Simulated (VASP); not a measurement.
# SiGe (R-3m) in VASP: notebook

One crystal, SiGe, is run at these levels: PBEsol, LDA, PBE; tasks: relaxation of cell and atoms.

All numbers are computed with VASP 6.6.1; they aren't measurements. Logs are shortened: lines on timing, memory, paths and dates and some standing lists are left out, and cuts for length are marked.

**1. Starting point**

The structure is trigonal, space group R-3m (No. 166). The conventional cell has a = 3.921 Å, b = 3.921 Å, c = 19.207 Å, α = 90.00°, β = 90.00°, γ = 120.00°. Ge (site symmetry 3m) has 1 Si at 2.40 Å and 3 Ge at 2.40 Å as nearest neighbours. Si (site symmetry 3m) has 1 Ge at 2.40 Å and 3 Si at 2.40 Å as nearest neighbours.

The cell comes from a database or a generator and needn't be the stable form of this composition.

**2. Relaxation of cell and atoms, PBEsol**

Input file INCAR:

```
SYSTEM = SiGe
PREC = Accurate
ENCUT = 600
EDIFF = 1E-7
ISMEAR = 0
SIGMA = 0.02
LREAL = .FALSE.
LASPH = .TRUE.
NELM = 100
ALGO = Normal
ISIF = 3
LWAVE = .FALSE.
LCHARG = .FALSE.
GGA = PS
IBRION = 2
NSW = 90
EDIFFG = -0.005
```

Input file KPOINTS:

```
regular mesh
0
G
  12 12 12
  0 0 0
```

Input file POSCAR:

```
SiGe
1.0
    0.0000000000      2.7722500000      2.7722500000
    2.7722500000      0.0000000000      2.7722500000
    5.5445000000      5.5445000000      0.0000000000
Ge Si
2 2
Direct
    0.0000000000      0.0000000000      0.0000000000
    0.2500000000      0.2500000000      0.1250000000
    0.0000000000      0.0000000000      0.5000000000
    0.2500000000      0.2500000000      0.6250000000
```

Potentials or basis: VASP PAW PBE potentials, release 64 (Ge_d, Si).

Started as:

```sh
> cat potpaw_PBE.64/Ge_d/POTCAR potpaw_PBE.64/Si/POTCAR > POTCAR
> mpirun -np 1 vasp_std > vasp.out
```

OUTCAR:

```text
SYSTEM = SiGe
   PREC = Accurate
   ENCUT = 600
   EDIFF = 1E-7
   ISMEAR = 0
   LREAL = .FALSE.
   LASPH = .TRUE.
   NELM = 100
   ISIF = 3
   GGA = PS
   IBRION = 2
   NSW = 90
   EDIFFG = -0.005

 ion  position               nearest neighbor table
   1  0.000  0.000  0.000-   2 2.40   4 2.40   2 2.40   2 2.40
   2  0.250  0.250  0.125-   1 2.40   1 2.40   1 2.40   3 2.40
   3  0.000  0.000  0.500-   2 2.40   4 2.40   4 2.40   4 2.40
   4  0.250  0.250  0.625-   3 2.40   3 2.40   1 2.40   3 2.40

  LATTYP: Found a trigonal (rhomboedric) cell.
 ALAT       =     6.7905979394
 COS(alpha) =     0.8333333333

  Lattice vectors:

 A1 = (   5.5445000000,   2.7722500000,  -2.7722500000)
 A2 = (   2.7722500000,   2.7722500000,  -5.5445000000)
 A3 = (   2.7722500000,   5.5445000000,  -2.7722500000)

Analysis of symmetry for initial positions (statically):
=====================================================================
 Subroutine PRICEL returns:
 Original cell was already a primitive cell.

 Routine SETGRP: Setting up the symmetry group for a
 trigonal (rhombohedral) supercell.

 Subroutine GETGRP returns: Found 12 space group operations
 (whereof  6 operations were pure point group operations)
 out of a pool of 12 trial point group operations.

The static configuration has the point symmetry C_3v.
 The point group associated with its full space group is D_3d.

Analysis of symmetry for dynamics (positions and initial velocities):
=====================================================================
 Subroutine PRICEL returns:
 Original cell was already a primitive cell.

 Routine SETGRP: Setting up the symmetry group for a
 trigonal (rhombohedral) supercell.

 Subroutine GETGRP returns: Found 12 space group operations
 (whereof  6 operations were pure point group operations)
 out of a pool of 12 trial point group operations.

The dynamic configuration has the point symmetry C_3v.
 The point group associated with its full space group is D_3d.

 Subroutine INISYM returns: Found 12 space group operations
 (whereof  6 operations are pure point group operations),
 and found     1 'primitive' translations

----------------------------------------------------------------------------------------

                                     Primitive cell

  volume of cell :      85.2231

  direct lattice vectors                    reciprocal lattice vectors
     0.000000000  2.772250000  2.772250000    -0.180358914  0.180358914  0.180358914
     2.772250000  0.000000000  2.772250000     0.180358914 -0.180358914  0.180358914
     5.544500000  5.544500000  0.000000000     0.090179457  0.090179457 -0.090179457

  length of vectors
     3.920553548  3.920553548  7.841107097     0.312390803  0.312390803  0.156195402

  position of ions in fractional coordinates (direct lattice)
     0.000000000  0.000000000  0.000000000
     0.250000000  0.250000000  0.125000000
     0.000000000  0.000000000  0.500000000
     0.250000000  0.250000000  0.625000000

  ion indices of the primitive-cell ions
   primitive index   ion index
                 1           1
                 2           2
                 3           3
                 4           4

----------------------------------------------------------------------------------------

 KPOINTS: regular mesh

Automatic generation of k-mesh.
 Grid dimensions read from file:
 generate k-points for:   12   12   12

 Generating k-lattice:

  Cartesian coordinates                     Fractional coordinates (reciprocal lattice)
    -0.015029910  0.015029910  0.015029910     0.083333333  0.000000000  0.000000000
     0.015029910 -0.015029910  0.015029910     0.000000000  0.083333333  0.000000000
     0.007514955  0.007514955 -0.007514955     0.000000000  0.000000000  0.083333333

  Length of vectors
     0.026032567  0.026032567  0.013016283

  Shift w.r.t. Gamma in fractional coordinates (k-lattice)
     0.000000000  0.000000000  0.000000000

 Subroutine IBZKPT returns following result:
 ===========================================

 Found    189 irreducible k-points:

 Following reciprocal coordinates:
            Coordinates               Weight
  0.000000  0.000000  0.000000      1.000000
  0.083333  0.000000  0.000000      6.000000
  0.166667  0.000000  0.000000      6.000000
  0.250000  0.000000  0.000000      6.000000
  0.333333  0.000000  0.000000      6.000000
  0.416667  0.000000  0.000000      6.000000
[... 16 lines left out ...]
  0.500000  0.166667  0.000000     12.000000
 -0.416667  0.166667  0.000000     12.000000
 [... further k-points ...]
   k-points           NKPTS =    189   k-points in BZ     NKDIM =    189   number of bands    NBANDS=     22
   number of dos      NEDOS =    301   number of ions     NIONS =      4
   total plane-waves  NPLWV =  65536
   dimension x,y,z NGX =    32 NGY =   32 NGZ =   64
   dimension x,y,z NGXF=    64 NGYF=   64 NGZF=  128
   ions per type =               2   2
[... 60 lines left out ...]
  free energy    TOTEN  =       -21.28801865 eV

  energy without entropy =      -21.28801865  energy(sigma->0) =      -21.28801865

------------------------ aborting loop because EDIFF is reached ----------------------------------------

  FORCE on cell =-STRESS in cart. coord.  units (eV):
  Direction    XX          YY          ZZ          XY          YZ          ZX
  --------------------------------------------------------------------------------------
  -------------------------------------------------------------------------------------
  Total        0.0822986      0.0822986      0.0822986     -0.0398926      0.0398926      0.0398926
  in kB        1.5471981      1.5471981      1.5471981     -0.7499737      0.7499737      0.7499737
  external PRESSURE =       1.5471981 kB  Pullay stress =       0.0000000 kB

 VOLUME and BASIS-vectors are now :
 -----------------------------------------------------------------------------
  energy-cutoff  :      600.00
  volume of cell :       85.22
      direct lattice vectors                 reciprocal lattice vectors
     0.000000000  2.772250000  2.772250000    -0.180358914  0.180358914  0.180358914
     2.772250000  0.000000000  2.772250000     0.180358914 -0.180358914  0.180358914
     5.544500000  5.544500000  0.000000000     0.090179457  0.090179457 -0.090179457
[... 229 lines left out ...]
 POSITION                                       TOTAL-FORCE (eV/Angst)
 -----------------------------------------------------------------------------------
      5.52804      5.52804      0.01753         0.001105      0.001105     -0.001105
      1.40362      1.40362      1.36916        -0.001105     -0.001105      0.001105
      5.56151      5.56151      5.52965         0.001337      0.001337     -0.001337
      4.14295      4.14295      1.40263        -0.001337     -0.001337      0.001337
 -----------------------------------------------------------------------------------
    total drift:                                0.000000      0.000000     -0.000000

  FREE ENERGIE OF THE ION-ELECTRON SYSTEM (eV)
  ---------------------------------------------------
  free  energy   TOTEN  =       -21.3101537810 eV

  energy  without entropy=      -21.3101537810  energy(sigma->0) =      -21.31015378

--------------------------------------- Ionic step        8  -------------------------------------------

 number of electron      36.0000005 magnetization

 Free energy of the ion-electron system (eV)
  ---------------------------------------------------
  ext. energy  EPLUGINS =         0.00000000
  ---------------------------------------------------
  free energy    TOTEN  =       -21.31015613 eV

  energy without entropy =      -21.31015613  energy(sigma->0) =      -21.31015613

 E-fermi :   5.5442     XC(G=0):  -9.8661

 val. band max:        5.4046943635   @ k =   0.0000   0.0000   0.0000
 cond. band min:       5.7370347074   @ k =   0.4167   0.4167   0.0000
 fundamental gap:      0.3323403438
 Fermi energy:         5.5441920184

 k-point     1 :       0.0000    0.0000    0.0000
  band No.  band energies     occupation
      1     -19.1761      2.00000
      2     -19.1761      2.00000
      3     -19.0928      2.00000
      4     -19.0928      2.00000
      5     -19.0175      2.00000
      6     -19.0165      2.00000
[... 14 lines left out ...]
     21       7.6804      0.00000
     22       7.6804      0.00000
[... 552 lines left out ...]
  band No.  band energies     occupation
      1     -19.2029      2.00000
      2     -19.1305      2.00000
      3     -19.1034      2.00000
      4     -19.0525      2.00000
      5     -19.0160      2.00000
      6     -18.9709      2.00000
[... 14 lines left out ...]
     21       7.7505      0.00000
     22       9.2140      0.00000

 [... further k-points ...]

------------------------ aborting loop because EDIFF is reached ----------------------------------------

  FORCE on cell =-STRESS in cart. coord.  units (eV):
  Direction    XX          YY          ZZ          XY          YZ          ZX
  --------------------------------------------------------------------------------------
  -------------------------------------------------------------------------------------
  Total        0.0045984      0.0045984      0.0045984      0.0086737     -0.0086737     -0.0086737
  in kB        0.0863828      0.0863828      0.0863828      0.1629379     -0.1629379     -0.1629379
  external PRESSURE =       0.0863828 kB  Pullay stress =       0.0000000 kB

 VOLUME and BASIS-vectors are now :
 -----------------------------------------------------------------------------
  energy-cutoff  :      600.00
  volume of cell :       85.29
      direct lattice vectors                 reciprocal lattice vectors
    -0.000000000  2.773038321  2.773038321    -0.180312785  0.180302498  0.180312785
     2.773038321 -0.000000000  2.773038321     0.180302498 -0.180312785  0.180312785
     5.545760264  5.545760264  0.000316377     0.090161536  0.090161536 -0.090161536

 POSITION                                       TOTAL-FORCE (eV/Angst)
 -----------------------------------------------------------------------------------
      5.52859      5.52859      0.01749        -0.001318     -0.001318      0.001318
      1.40365      1.40365      1.36939         0.001318      0.001318     -0.001318
      5.56209      5.56209      5.53007        -0.001083     -0.001083      0.001083
      4.14319      4.14319      1.40288         0.001083      0.001083     -0.001083
 -----------------------------------------------------------------------------------
    total drift:                               -0.000000      0.000000     -0.000000

  FREE ENERGIE OF THE ION-ELECTRON SYSTEM (eV)
  ---------------------------------------------------
  free  energy   TOTEN  =       -21.3101561253 eV

  energy  without entropy=      -21.3101561253  energy(sigma->0) =      -21.31015613

 reached required accuracy - stopping structural energy minimisation
```

Run time: 17 min. Hardware: 1 thread of Intel Xeon Platinum 8488C (Sapphire Rapids), shared host; peak memory 0.54 GiB.

Results:

- Free energy: -21.3102 eV
- Relaxed volume: 21.32 Å³/atom
- Relaxed cell: a = 3.922 Å, b = 3.922 Å, c = 7.843 Å, α = 60.00°, β = 60.00°, γ = 60.00°
- Space group after relaxing (to 0.05 Å): R-3m (No. 166)
- Energy gained by relaxing: 5.5 meV/atom
- Ionic steps: 8
- Pressure after relaxing: 0.0 GPa
- Band gap on the k mesh: 0.33 eV, indirect (least direct gap 0.46 eV)

Forces on the atoms (eV/Å):
```
Ge  -0.001 -0.001  0.001
Ge   0.001  0.001 -0.001
Si  -0.001 -0.001  0.001
Si   0.001  0.001 -0.001
```

The path:
```tsv
step	energy change (eV)	largest force (eV/Å)	pressure (GPa)	volume (Å³)
1	0.0000	0.4036	0.15	85.22
2	-0.0191	0.1515	-0.11	85.48
3	-0.0216	0.0496	-0.27	85.61
4	-0.0218	0.0565	0.13	85.13
5	-0.0221	0.0118	-0.03	85.33
6	-0.0221	0.0105	-0.04	85.33
7	-0.0221	0.0023	0.04	85.27
8	-0.0221	0.0023	0.01	85.29
```

Final structure:
```
CELL_PARAMETERS angstrom
0.00000 2.77304 2.77304
2.77304 0.00000 2.77304
5.54576 5.54576 0.00032
ATOMIC_POSITIONS crystal
Ge 0.00310 0.00310 0.99536
Ge 0.24690 0.24690 0.12964
Si 0.99708 0.99708 0.50437
Si 0.25292 0.25292 0.62063
```

Caveat: the PAW data sets were made with another functional, which shifts forces and pressure a little. A k mesh can miss the band edges.

**3. Relaxation of cell and atoms, LDA**

INCAR, as its differences from that of step 2:

```diff
@@ -13,3 +13,3 @@
 LCHARG = .FALSE.
-GGA = PS
+GGA = CA
 IBRION = 2
```

KPOINTS is that of step 2.

POSCAR is that of step 2.

Potentials or basis: VASP PAW LDA potentials, release 64 (Ge_d, Si).

Started as:

```sh
> cat potpaw_LDA.64/Ge_d/POTCAR potpaw_LDA.64/Si/POTCAR > POTCAR
> mpirun -np 1 vasp_std > vasp.out
```

Wall time 16 min (1 thread of Intel Xeon Platinum 8488C (Sapphire Rapids), shared host); peak memory 0.49 GiB.

Results (log left out):

```yaml
Free_energy: -22.2626 eV
Relaxed_volume: 20.87 Å³/atom
Relaxed_cell: a = 3.894 Å, b = 3.894 Å, c = 7.787 Å, α = 60.00°, β = 60.00°, γ = 60.00°
Space_group_after_relaxing_to_0.05_Å: R-3m (No. 166)
Energy_gained_by_relaxing: 7.4 meV/atom
Ionic_steps: 7
Pressure_after_relaxing: 0.0 GPa
Largest_force_after_relaxing: 0.004 eV/Å
Band_gap_on_the_k_mesh: 0.31 eV, indirect (least direct gap 0.49 eV)
```

Forces in eV/Å, atoms in the order of the input:
```
Ge   0.001  0.001 -0.001
Ge  -0.001 -0.001  0.001
Si   0.002  0.002 -0.002
Si  -0.002 -0.002  0.002
```

The path:
```tsv
step	energy change (eV)	largest force (eV/Å)	pressure (GPa)	volume (Å³)
1	0.0000	0.3889	-1.57	85.22
2	-0.0242	0.1581	0.87	82.68
3	-0.0243	0.1694	0.72	82.83
4	-0.0295	0.0125	0.07	83.45
5	-0.0295	0.0112	0.00	83.48
6	-0.0295	0.0083	0.02	83.47
7	-0.0295	0.0038	0.00	83.49
```

Final structure:
```yaml
crystal:
  lattice:
    - [0.00000, 2.75339, 2.75339]
    - [2.75339, 0.00000, 2.75339]
    - [5.50646, 5.50646, 0.00031]
  atoms:
    - { symbol: Ge, position: [0.00303, 0.00303, 0.99545] }
    - { symbol: Ge, position: [0.24697, 0.24697, 0.12955] }
    - { symbol: Si, position: [0.99719, 0.99719, 0.50421] }
    - { symbol: Si, position: [0.25281, 0.25281, 0.62079] }
```

Levels at points of the mesh, in eV from the valence-band top:
```tsv
k point	band 14	band 15	band 16	band 17	band 18	band 19	band 20	band 21	band 22
(0.00, 0.00, 0.00)	-1.52	-1.52	-0.11	0.00	0.00	0.49	1.76	2.29	2.29
(0.50, 0.00, 0.00)	-7.43	-3.16	-3.14	-1.44	-1.40	0.44	0.50	0.72	3.38
(0.00, 0.00, 0.50)	-4.21	-1.26	-1.26	-0.63	-0.63	1.21	1.30	3.01	3.01
(0.50, 0.00, 0.50)	-6.89	-3.93	-3.78	-2.65	-2.28	0.91	1.69	4.07	4.53
```

**4. Relaxation of cell and atoms, PBE**

INCAR, as its differences from that of step 3:

```diff
@@ -13,3 +13,3 @@
 LCHARG = .FALSE.
-GGA = CA
+GGA = PE
 IBRION = 2
```

KPOINTS is that of step 3.

POSCAR is that of step 3.

Potentials or basis: VASP PAW PBE potentials, release 64 (Ge_d, Si).

Started as:

```sh
> cat potpaw_PBE.64/Ge_d/POTCAR potpaw_PBE.64/Si/POTCAR > POTCAR
> mpirun -np 1 vasp_std > vasp.out
```

It took 25 min on 1 thread of Intel Xeon Platinum 8488C (Sapphire Rapids), shared host; peak memory 0.54 GiB.

Results (log left out):

```yaml
Free_energy: -19.7997 eV
Relaxed_volume: 21.98 Å³/atom
Relaxed_cell: a = 3.960 Å, b = 3.960 Å, c = 7.925 Å, α = 60.02°, β = 60.02°, γ = 60.00°
Space_group_after_relaxing_to_0.05_Å: R-3m (No. 166)
Energy_gained_by_relaxing: 12.4 meV/atom
Ionic_steps: 12
Pressure_after_relaxing: 0.0 GPa
Band_gap_on_the_k_mesh: 0.39 eV, direct
```

Forces on the atoms (eV/Å):
```
Ge   0.000  0.000  0.000
Ge   0.000  0.000  0.000
Si  -0.001 -0.001  0.001
Si   0.001  0.001 -0.001
```

The path:
```
step  energy change (eV)  largest force (eV/Å)  pressure (GPa)  volume (Å³)
   1              0.0000                0.4645            2.63        85.22
   2             -0.0398                0.1472           -1.29        89.61
   3             -0.0424                0.2001           -0.58        88.70
   4             -0.0491                0.0647           -0.17        88.15
   5             -0.0497                0.0203           -0.03        87.95
   6             -0.0497                0.0207            0.06        87.93
   7             -0.0497                0.0169           -0.06        88.01
   8             -0.0497                0.0133           -0.03        87.97
   9             -0.0497                0.0128           -0.03        87.97
  10             -0.0497                0.0074            0.01        87.93
  11             -0.0497                0.0052           -0.01        87.94
  12             -0.0497                0.0025            0.01        87.92
```

Final structure:
```xyz
4
Lattice="0.0000 2.8004 2.8004 2.8004 0.0000 2.8004 5.6040 5.6040 -0.0032" Properties=species:S:1:pos:R:3 pbc="T T T"
Ge    5.5846    5.5846    0.0163
Ge    1.4201    1.4201    1.3804
Si    5.6205    5.6205    5.5813
Si    4.1846    4.1846    1.4163
```

Levels at points of the mesh, in eV from the valence-band top:
```
           k point  band 16  band 17  band 18  band 19  band 20  band 21
(0.00, 0.00, 0.00)    -0.14     0.00     0.00     0.39     1.38     2.27
(0.50, 0.00, 0.00)    -3.01    -1.41    -1.34     0.57     0.64     0.64
(0.00, 0.00, 0.50)    -1.29    -0.57    -0.57     1.07     1.25     2.96
(0.50, 0.00, 0.50)    -3.60    -2.60    -2.12     0.99     1.79     4.03
```

A k mesh can miss the band edges. As with any semilocal functional, this PBE gap is likely too small.

**5. Overview**

```tsv
level	potentials or basis	gap on the mesh (eV)	pressure (GPa)	relaxed volume (Å³/atom)
PBEsol	VASP PAW PBE potentials, release 64 (Ge_d, Si)	0.33	0.0	21.32
LDA	VASP PAW LDA potentials, release 64 (Ge_d, Si)	0.31	0.0	20.87
PBE	VASP PAW PBE potentials, release 64 (Ge_d, Si)	0.39	0.0	21.98
```

Alike in all rows: task relaxation of cell and atoms; no spin polarisation; cell relaxed; k mesh 12 × 12 × 12; cutoff (eV) 600; smearing gaussian 0.02 eV.

Caveats: the PAW data sets were made with another functional, which shifts forces and pressure a little (some runs).

Absolute energies hang on the potentials; compare differences alone.
